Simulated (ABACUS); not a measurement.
Crystal: CoP.

```
Co P
1.0
     2.73911    0.00000    0.00000
     0.00000    2.73911    0.00000
     0.00000    0.00000    2.96042
Co P
1 1
Direct
  0.00000 0.00000 0.00000
  0.50000 0.50000 0.50000
```

The cell was built by a generator and needn't be a form met in nature.

Base run:

| Quantity | Value |
| --- | --- |
| Program | ABACUS 3.10.1 |
| Functional | PBE |
| Potentials or basis | SPMS ONCV 1.0 PBE |
| Cutoff | 1320 eV |
| Density cutoff | 5279 eV |
| Basis | plane waves |
| k mesh | 7 × 7 × 6 |
| Occupations | fermi-dirac, width 0.05 eV |
| Spin | collinear spin, ferromagnetic start |
| Starting moments | [2.0, 0.0] μB |

Its results: band gap on the k mesh none (metal or under the smearing width); pressure 0.1 GPa; net moment 0.53 μB per cell.

Question: The run is repeated on the same cell with these changes: potentials or basis from SPMS ONCV 1.0 PBE to PseudoDojo NC SR 0.5 PBE stringent; cutoff from 1320 eV to 1429 eV; density cutoff from 5279 eV to 5714 eV. What comes out?

Answer: Band gap on the k mesh none (metal or under the smearing width); pressure 0.8 GPa; net moment 0.57 μB per cell.

Caveats: a cell with one magnetic atom can't hold antiferromagnetic order, which such compounds often take.

Of two timed runs behind this (PBE single point; inputs of 2 atoms), the shorter took 13 s of wall time and the longer 14 s, on 4 MPI ranks of Intel Xeon 6975P-C (Granite Rapids). Launch command: `OMP_NUM_THREADS=1 mpirun -np 4 abacus > log`. The hosts were shared with other jobs.
